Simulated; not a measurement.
## YSF: Field gradients at the nuclei

The cell is an entry of the Crystallography Open Database (COD) whose atoms were relaxed with PBE, the cell held.

```cif
data_YSF
_symmetry_space_group_name_H-M 'P6_3/mmc'
_symmetry_Int_Tables_number 194
_cell_length_a 4.0620
_cell_length_b 4.0620
_cell_length_c 16.6930
_cell_angle_alpha 90.000
_cell_angle_beta 90.000
_cell_angle_gamma 120.000
loop_
_atom_site_label
_atom_site_type_symbol
_atom_site_symmetry_multiplicity
_atom_site_Wyckoff_symbol
_atom_site_fract_x
_atom_site_fract_y
_atom_site_fract_z
Y1 Y 2 a 0.0000 0.0000 0.0000
Y3 Y 2 c 0.3333 0.6667 0.2500
S S 4 f 0.3333 0.6667 0.0855
F9 F 2 b 0.0000 0.0000 0.2500
F11 F 2 d 0.3333 0.6667 0.7500
```

One atom of each set is listed.

The numbers come from a DFT calculation (r2SCAN, plane waves and PAW, scalar-relativistic, 500 eV cutoff, Γ-centred 6×6×2 k-points, Fermi–Dirac smearing 0.02 eV).

C_Q = eQV_zz/h, which is 24.18 MHz for Q = 1 b and V_zz = 10²¹ V/m²; η = (V_xx − V_yy)/V_zz. ν_Q = 3|C_Q|/[2I(2I − 1)].

³³S: I = 3/2, Q = -69.40 mb. Nuclear quadrupole moments: year-2017 set (Pyykkö).

(1) Give the quadrupolar parameters of the distinct sites.

Results:

(1) 

```tsv
site	atoms	first shell	C_Q (MHz)	η	ν_Q (MHz)
S	4	4 Y at 2.75 Å	-1.17	0.00	0.586
```

An axis of threefold or higher order runs through S, so V_zz lies along it and η is zero.

Y, F have no stable isotope with a ground-state quadrupole moment in the table, so these sites are left out.

Without spin–orbit coupling (the program notes it for Y) the gradients can shift by some per cent, and by up to a factor of two, as the program warns.

The run behind this (12 atoms in its input) took 44 s on one thread of Arm Neoverse V1. Launch command: `dft run input.yaml --threads 1 --pin off --max-ram 2560MiB --backend cpu --events-out ev --progress --plain --runs-dir out`. The host was shared, and the program was a development build.
